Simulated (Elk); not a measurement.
# Re (fcc type) with the speed of light scaled

```xyz
1
Lattice="0.0000 1.9278 1.9278 1.9278 0.0000 1.9278 1.9278 1.9278 0.0000" Properties=species:S:1:pos:R:3 pbc="T T T"
Re    0.0000    0.0000    0.0000
```

This is a prototype cell at a chosen volume, and whether it is the ground state is a separate question.

All numbers are LDA results (with spin–orbit coupling) from Elk 11.2.3 (with local patches), with a Γ-centred 17×17×17 k mesh, Fermi–Dirac smearing of 0.082 eV, R·Kmax = 7.5, lmax = 8, sphere radii Re 2.38 bohr, no spin polarisation. Methods: all-electron APW+lo with Dirac cores.

Elk adds spin–orbit coupling in a second variation, which leaves splittings of heavy p states low (gaps of thallium halides came out 0.2 eV above those of Dirac's equation). Elk's basis wasn't converged run by run.

The speed of light is multiplied by the factor in the first column at a fixed cell: 100 is the non-relativistic limit, and factors under 1 make relativity stronger than in nature. Core levels are depths below the Fermi level (valence top where gapped); d and s states are counted within 12 eV under the Fermi level. The bcc partner has the same volume and radius and a 18×18×18 mesh; energies are extrapolated to zero smearing.

```csv
c/c0,"N(EF), interpolated DOS (states/eV/atom)",Re 4s (eV),Re 4p splitting (eV),centre of filled d (eV),filled s in the sphere (e),E(fcc) − E(bcc) (meV/atom),"sphere electrons − Z, Re"
1,0.78,592.6,73.11,-3.17,0.41,-272.3,-2.131
1.15,0.84,565.0,51.92,-3.12,0.37,-264.3,-2.111
100,1.01,494.9,0.01,-3.01,0.29,-251.9,?
```

**Question.** Give the missing entry: row "100", column "sphere electrons − Z, Re".

**Answer.** -2.029.

**Question.** One more run gave N(EF), interpolated DOS (states/eV/atom) = 0.96, Re 4s (eV) = 515.9, Re 4p splitting (eV) = 15.22, centre of filled d (eV) = -3.03, filled s in the sphere (e) = 0.31, E(fcc) − E(bcc) (meV/atom) = -249.4, sphere electrons − Z, Re = -2.059. By which factor was the speed of light scaled?

**Answer.** 2. The s level of the table deepens steadily as c falls, which places it among the rows.

**Question.** How does the Re 4p splitting scale with c?

**Answer.** From c/c0 = 1 to 1.15 it falls from 73.11 to 51.92 eV, a power of c^-2.45. First-order theory gives c^−2; the excess comes from higher orders in (Z/c)², which pull the p1/2 state in.

Time and hardware: 8 timed runs behind this took 2 to 2.7 min of wall time each (median 2.3 min), on one thread of Arm Neoverse V2. Launch command: `OMP_NUM_THREADS=1 elk`. The hosts were shared, so the times are rough.
